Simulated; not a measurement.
Level of theory: DFT PBE, scalar-relativistic, plane waves, PAW. All cells share a 420 eV cutoff and Γ-centred k meshes spaced at most about 0.3 Å⁻¹ (about 0.25 or finer for metals, 2π included). No spin polarisation in the final relaxations.

These are static total energies at zero pressure.

Two forms of Ti2WN3 were relaxed alike.

A.

```xyz
6
Lattice="2.4869 1.4358 2.7585 -2.4869 1.4358 2.7585 0.0000 -2.8716 2.7585" Properties=species:S:1:pos:R:3 pbc="T T T"
Ti    0.0000    0.0000    2.7676
Ti    0.0000    0.0000    5.5080
W     0.0000    0.0000    0.0000
N     1.6709    0.0000    4.1378
N    -0.8354   -1.4470    4.1378
N    -0.8354    1.4470    4.1378
```

B.

```xyz
6
Lattice="2.8778 0.0000 0.0000 -1.4389 2.4922 0.0000 0.0000 0.0000 8.3314" Properties=species:S:1:pos:R:3 pbc="T T T"
Ti    0.0000    1.6615    2.8352
Ti    0.0000    1.6615    5.4963
W     0.0000    1.6615    0.0000
N     0.0000    0.0000    6.9908
N     0.0000    0.0000    1.3406
N     0.0000    0.0000    4.1657
```

Question: Which arrangement of the elements on these sites is preferred, and by what margin?

Answer: A is lower, by 27 meV/atom. The two share one framework of sites and differ in which element sits where. A has Ti and W ordered on tungsten carbide sites, space group R32 (No. 155), 9.9 Å³/atom and no gap on its mesh; B has Ti and W ordered on tungsten carbide sites, space group P-6m2 (No. 187), 10.0 Å³/atom and no gap. Counting N atoms around Ti and W (those within 1.25 times the shortest such distance or 1.15 times the sum of covalent radii), A and B both have Ti 6, W 6. Both come from invented guesses.

These runs have no spin–orbit coupling, which can matter for W. Cells relaxed within their symmetry can be saddle points.

Timing: of two of the runs behind this (PBE cell relaxation; inputs of 6 atoms), the shorter needed 4.4 min of wall time and the longer 5.2 min, on one thread of Intel Xeon at 2.5 GHz (Skylake/Cascade Lake). Launch command: `dft run input.yaml --threads 1 --pin off --max-ram 2560MiB --backend cpu --events-out ev --progress --plain --runs-dir out`. The hosts were shared, and the program was a development build.
